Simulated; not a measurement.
# Ca3PbO: from a guess to a relaxed structure

These are results of DFT PBE, scalar-relativistic, plane waves, PAW, not measurements. Cutoff 420 eV, Gaussian smearing, Γ-centred meshes. Cell and atoms relax first on a coarse mesh and then on a finer one. In between, the cell is made exact in the group found at 0.06 Å. In metals the finer mesh still leaves noise of several meV/atom or more. The steps can't lower the symmetry of their start. No spin polarisation.

The guess for Ca3PbO is a distorted database cell: Ca3PbO type (Pm-3m) distorted into a subgroup (P-4m2, No. 115) (largest shift (Å) 0.17).

```
Ca Pb O
1.0
     4.75765    0.00000    0.00000
     0.00000    4.75765    0.00000
     0.00000    0.00000    5.02250
Ca Pb O
3 1 1
Direct
  0.50000 0.00000 0.46492
  0.50000 0.50000 0.00000
  0.00000 0.50000 0.53508
  0.00000 0.00000 0.00000
  0.50000 0.50000 0.50000
```

The zero of energy is the elements' standard structures at the same level (O₂ as a molecule); no fitted shifts are applied.

**Question.** Describe the relaxed structure.

**Answer.** The symmetry goes from P-4m2 (No. 115) to Pm-3m (No. 221). The end has the antiperovskite type. The volume per atom grows by 1.9 %, from 22.7 to 23.2 Å³. The shortest distance goes from 2.39 Å (Ca–O) to 2.44 Å (Ca–O). Conventional cell: a = 4.874 Å. Ca is surrounded by 2 O at 2.44 Å, 4 Pb at 3.45 Å and 8 Ca at 3.45 Å; around Pb lie 12 Ca at 3.45 Å; O is surrounded by 6 Ca at 2.44 Å.

Space group Pm-3m (No. 221). a = 4.874 Å, b = 4.874 Å, c = 4.874 Å, α = 90.00°, β = 90.00°, γ = 90.00°
| atom | site | symmetry | x | y | z |
| --- | --- | --- | --- | --- | --- |
| Ca | 3c | 4/mm.m | 0.5000 | 0.0000 | 0.5000 |
| Pb | 1a | m-3m | 0.0000 | 0.0000 | 0.0000 |
| O | 1b | m-3m | 0.5000 | 0.5000 | 0.5000 |

**Question.** Give its energy and gap.

**Answer.** The formation energy is −1.55 eV/atom. The gap on the 8×8×8 mesh of the 5-atom cell is 0 eV (the bands meet within 0.015 eV).

A negative formation energy is needed for stability but isn't enough: competing phases decide.

The last run used Gaussian smearing of 0.10 eV. Spin–orbit coupling, which can matter for Pb, is left out. The zero gap may come from the functional, which often closes small gaps, or the cell may be a true semimetal. A structure relaxed within its symmetry needn't be a true minimum. In all, the 4 runs took 2.1 min on 1 thread of Arm Neoverse N1, on a shared host.
